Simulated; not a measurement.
Method: DFT PBE, scalar-relativistic, plane waves, PAW. Several structures of In3Cl were relaxed, and the powder pattern of one of them was computed from 10° to 70° in 2θ (λ = 1.5406 Å; lines under 1 % are left out).

Cu Kα1 powder pattern (kinematic, no thermal factors).
2θ (°) (relative intensity): 20.25 (10), 23.42 (5), 33.36 (100), 39.33 (6), 41.16 (2), 47.89 (18), 52.50 (3), 53.97 (2), 59.62 (35), 63.64 (2)

Question: Which structure gives it?
A.

```
In Cl
1.0
     5.61941    0.00000    0.00000
     0.00000    5.61941    0.00000
     0.00000    0.00000    3.44914
In Cl
3 1
Direct
  0.00000 0.50000 0.50000
  0.50000 0.00000 0.50000
  0.50000 0.50000 0.00000
  0.00000 0.00000 0.00000
```

B.

```
In Cl
1.0
     4.84255    0.00000    0.00000
     0.00000    4.84255    0.00000
     0.00000    0.00000    4.84255
In Cl
3 1
Direct
  0.00000 0.50000 0.50000
  0.50000 0.00000 0.50000
  0.50000 0.50000 0.00000
  0.00000 0.00000 0.00000
```

C.

```
In Cl
1.0
     0.00000    3.79569    3.79569
     3.79569    0.00000    3.79569
     3.79569    3.79569    0.00000
In Cl
3 1
Direct
  0.50000 0.50000 0.50000
  0.25000 0.25000 0.25000
  0.75000 0.75000 0.75000
  0.00000 0.00000 0.00000
```

Answer: C. Its strongest line, at 2θ = 33.36°, has d = λ/(2 sin θ) = 2.684 Å and is the (2 2 0) reflection of the conventional Fm-3m cell with a = 7.591 Å. The others have their strongest lines at 34.4° (A); 32.0° (B).

The cells needn't be stable.
